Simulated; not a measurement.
All numbers below come from an electronic-structure code, DFT PBE, scalar-relativistic, plane waves, PAW. Settings: cutoff 420 eV, Γ-centred meshes spaced at most about 0.3 Å⁻¹, and about 0.25 Å⁻¹ or finer for metals (2π included), Gaussian smearing. No spin polarisation.

Each guess is relaxed in cell and atoms at zero pressure, on a coarse mesh first where it starts far from rest and then on a converged one. The steps can't lower the symmetry of the start, but it can rise. Energies are static (0 K, no zero-point motion).

Two unrelaxed guesses for Al6TeP2:

A.

```cif
data_structure
_symmetry_space_group_name_H-M 'P-62m'
_symmetry_Int_Tables_number 189
_cell_length_a 7.5374
_cell_length_b 7.5374
_cell_length_c 3.6988
_cell_angle_alpha 90.000
_cell_angle_beta 90.000
_cell_angle_gamma 120.000
_cell_volume 181.98
loop_
_atom_site_label
_atom_site_type_symbol
_atom_site_symmetry_multiplicity
_atom_site_Wyckoff_symbol
_atom_site_fract_x
_atom_site_fract_y
_atom_site_fract_z
_atom_site_occupancy
Al1 Al 3 f 0.59960 0.00000 0.00000 1
Al2 Al 3 g 0.24180 0.00000 0.50000 1
Te1 Te 1 a 0.00000 0.00000 0.00000 1
P1 P 2 d 0.33333 0.66667 0.50000 1
```

B.

```cif
data_structure
_symmetry_space_group_name_H-M 'P6/mmm'
_symmetry_Int_Tables_number 191
_cell_length_a 4.4805
_cell_length_b 4.4805
_cell_length_c 7.1992
_cell_angle_alpha 90.000
_cell_angle_beta 90.000
_cell_angle_gamma 120.000
_cell_volume 125.16
loop_
_atom_site_label
_atom_site_type_symbol
_atom_site_symmetry_multiplicity
_atom_site_Wyckoff_symbol
_atom_site_fract_x
_atom_site_fract_y
_atom_site_fract_z
_atom_site_occupancy
Al1 Al 6 k 0.77631 0.00000 0.50000 1
Te1 Te 1 a 0.00000 0.00000 0.00000 1
P1 P 2 e 0.00000 0.00000 0.32848 1
```

Task: Do they relax into the same structure? If not, which is lower?

Result: No. A ends lower, by 0.43 eV/atom. A: P-62m at 20.2 Å³/atom → P-62m at 18.8 Å³/atom; B: P6/mmm at 13.9 Å³/atom → P6/mmm at 44.1 Å³/atom. Counting P or Te atoms around Al (for each partner element, those within 1.25 times its shortest distance or 1.15 times the sum of covalent radii, where it is the nearest in units of that sum or under 1.3; the shortest distance is added where it exceeds 1.18 times the sum of covalent radii; a slash parts the counts of unlike sites), the end of A has Al 4/5 and the end of B has Al 2 from 2.8 Å. End of A. Conventional cell: a = 7.352 Å, c = 3.624 Å. Al on its first site is surrounded by 2 Al at 2.75 Å, 4 P at 2.87 Å, 1 Te at 2.99 Å and 4 Al at 3.26 Å; Te is surrounded by 9 Al at 2.92–2.99 Å; P is surrounded by 3 Al at 2.54 Å and 6 Al at 2.87 Å; 1 more site not described. End of B. Conventional cell: a = 7.681 Å, c = 7.772 Å. Al has 2 Al at 2.49 Å, 1 Al at 2.70 Å and 2 P at 2.79 Å; around Te lie 2 P at 2.63 Å; P has 1 P at 2.51 Å, 1 Te at 2.63 Å and 6 Al at 2.79 Å.

Ends held by symmetry can be saddle points. Even the lowest of the cells shown lies +0.19 eV/atom against the elements. Spin–orbit coupling, which can matter for Te, is left out. Some types were kept out of the candidates beforehand, so the set may lack a known form.
